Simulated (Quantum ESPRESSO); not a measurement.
Crystal: NbC.

```
Nb C
1.0
     2.79005    0.00000    0.00000
     0.00000    2.79005    0.00000
     0.00000    0.00000    2.79005
Nb C
1 1
Direct
  0.00000 0.00000 0.00000
  0.50000 0.50000 0.50000
```

The cell was built by a generator and needn't be a form met in nature.

```yaml
Program: Quantum ESPRESSO 7.5
Task: Hubbard U by linear response
Functional: LDA
Potentials_or_basis: GBRV 1.5 LDA
Cutoff: 612 eV
Density_cutoff: 4898 eV
k_mesh: 8 × 8 × 8
Occupations: cold, width 0.2 eV
Spin: no spin polarisation
Hubbard_terms: Nb d U = 0.0001 eV
Start_of_the_occupations: default
Hubbard_projectors: atomic
Form_of_the_LDA_correlation: PZ81
Mixing_beta: 0.3
Most_SCF_iterations: 120
SCF_threshold: 4e-10 Ry
q_mesh: 1 × 1 × 1
```

Q: What Hubbard parameters does linear response give?

A: U = 3.50 eV on Nb 4d. The values belong to these projectors, potentials and this ground state, and don't carry over to other codes.

Hubbard U from linear response:
| site | manifold | U (eV) |
| --- | --- | --- |
| 1 | Nb-4d | 3.50 |
On the first site the bare response is -0.374 and the screened one -0.162 eV⁻¹.

Eigenvalues of the final occupation matrices:
| site | spin | trace | eigenvalues |
| --- | --- | --- | --- |
| Nb 1 4d | each | 3.15 | 0.60 0.60 0.60 0.68 0.68 |

Caveat: the computed U isn't converged in cell size; U without spin polarisation on a metal has little footing; the U is typed as a test and isn't derived for this compound.

Timing: the Quantum ESPRESSO run behind this (2 atoms in its input) took 20 s of wall time on one thread of Arm Neoverse V2. The host was shared, so the time is rough.
